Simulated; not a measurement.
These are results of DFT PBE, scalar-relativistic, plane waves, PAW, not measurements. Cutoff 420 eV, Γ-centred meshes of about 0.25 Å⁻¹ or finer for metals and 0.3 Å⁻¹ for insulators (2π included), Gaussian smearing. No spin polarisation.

Temperature and zero-point effects are left out.

Two relaxed structures of SiSn2:

A.

Space group R-3m:H (No. 166). a = 3.936 Å, b = 3.936 Å, c = 17.029 Å, α = 90.00°, β = 90.00°, γ = 120.00°
```
atom  site  symmetry       x       y       z
  Si    3b       -3m  0.6667  0.3333  0.8333
  Sn    6c        3m  0.0000  0.0000  0.7385
```

B.

Space group R-3m:H (No. 166). a = 5.376 Å, b = 5.376 Å, c = 8.671 Å, α = 90.00°, β = 90.00°, γ = 120.00°
```csv
atom,site,symmetry,x,y,z
Si,3a,-3m,0.0000,0.0000,0.0000
Sn,6c,3m,0.3333,0.6667,0.9837
```

Question: Which is lower in energy, and by how much?

Answer: A is lower, by 27 meV/atom. A has the cadmium chloride type, space group R-3m (No. 166), 25.4 Å³/atom and no gap on its mesh; B has space group R-3m (No. 166), 24.1 Å³/atom and no gap. Counting Si atoms around Sn (those within 1.25 times the shortest such distance or 1.15 times the sum of covalent radii; a plus sign parts nearer from farther groups), A has Sn 3 and B has Sn 1+3. The lower one is the more open, so pressure narrows the difference. Even the lower one lies +0.24 eV/atom against the reference forms of the elements (uncorrected), so neither is stable at this level. Both come from trial cells of a structure search, whose lowest cell (P-3m1, 30.7 Å³/atom) lies 129 meV/atom below the lower of the two.

For metals, differences of a few meV/atom aren't resolved. Cells relaxed within their symmetry can be saddle points. Some structure types and database cells were kept out of the candidates from the start, so a known form may be missing.

Timing: 3 of the runs behind this (PBE cell relaxation; inputs of 3 to 6 atoms) needed 45 s to 2.7 min of wall time each, on one thread of Intel Xeon Platinum 8488C (Sapphire Rapids). Launch command: `dft run input.yaml --threads 1 --pin off --max-ram 2560MiB --backend cpu --events-out ev --progress --plain --runs-dir out`. The hosts were shared, so the times are rough. The program was a development build.
